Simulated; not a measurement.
Computed with DFT PBE, scalar-relativistic, plane waves, PAW. All cells share a 420 eV cutoff and Γ-centred k meshes spaced at most about 0.3 Å⁻¹ (about 0.25 or finer for metals, 2π included). No spin polarisation in the final relaxations.

Temperature and zero-point effects are left out.

Two forms of BiSb3O2 were relaxed alike.

A.

Space group P6/mmm (No. 191). a = 6.484 Å, b = 6.484 Å, c = 3.451 Å, α = 90.00°, β = 90.00°, γ = 120.00°
```tsv
atom	site	symmetry	x	y	z
Sb	3f	mmm	0.0000	0.5000	0.0000
Bi	1b	6/mmm	0.0000	0.0000	0.5000
O	2d	-6m2	0.6667	0.3333	0.5000
```

B.

Space group P-3m1 (No. 164). a = 6.480 Å, b = 6.480 Å, c = 3.604 Å, α = 90.00°, β = 90.00°, γ = 120.00°
```json
{"atom": "Sb", "site": "3e", "symmetry": ".2/m.", "x": "0.5000", "y": "0.0000", "z": "0.0000"}
{"atom": "Bi", "site": "1b", "symmetry": "-3m.", "x": "0.0000", "y": "0.0000", "z": "0.5000"}
{"atom": "O", "site": "2d", "symmetry": "3m.", "x": "0.6667", "y": "0.3333", "z": "0.3791"}
```

Question: Which is lower in energy, and by how much?

Answer: B is lower, by 11 meV/atom. A has space group P6/mmm (No. 191), 20.9 Å³/atom and no gap on its mesh; B has space group P-3m1 (No. 164), 21.8 Å³/atom and no gap. The shortest distance is 2.55 Å (Sb–O) in A and 2.32 Å (Sb–O) in B. The lower one is the more open, so pressure narrows the difference. In A, around Sb lie 4 O at 2.55 Å, 4 Sb at 3.24 Å, 2 Sb at 3.45 Å and 4 Bi at 3.67 Å; around Bi lie 2 Bi at 3.45 Å, 12 Sb at 3.67 Å and 6 O at 3.74 Å; around O lie 6 Sb at 2.55 Å, 2 O at 3.45 Å, 3 Bi at 3.74 Å and 3 O at 3.74 Å. In B, Sb is surrounded by 2 O at 2.32 Å, 2 O at 2.92 Å, 4 Sb at 3.24 Å, 2 Sb at 3.60 Å and 4 Bi at 3.71 Å; Bi is surrounded by 2 Bi at 3.60 Å, 12 Sb at 3.71 Å and 6 O at 3.77 Å; around O lie 3 Sb at 2.32 Å, 3 Sb at 2.92 Å, 2 O at 3.60 Å and 3 Bi at 3.77 Å. Both come from invented guesses. A third cell relaxed alike, in P6/mmm, lies 281 meV/atom below the lower of the two.

The k mesh leaves some 4 meV/atom of noise in the energy of each metallic cell. These runs have no spin–orbit coupling, which can matter for Bi and Sb. Cells relaxed within their symmetry can be saddle points.

Cost: 3 of the runs behind this (PBE cell relaxation; inputs of 6 atoms) needed 73 s to 4.1 min of wall time each, on one thread of Intel Xeon Platinum 8488C (Sapphire Rapids). Launch command: `dft run input.yaml --threads 1 --pin off --max-ram 2560MiB --backend cpu --events-out ev --progress --plain --runs-dir out`. The hosts were shared, so the times are rough. The program was a development build.
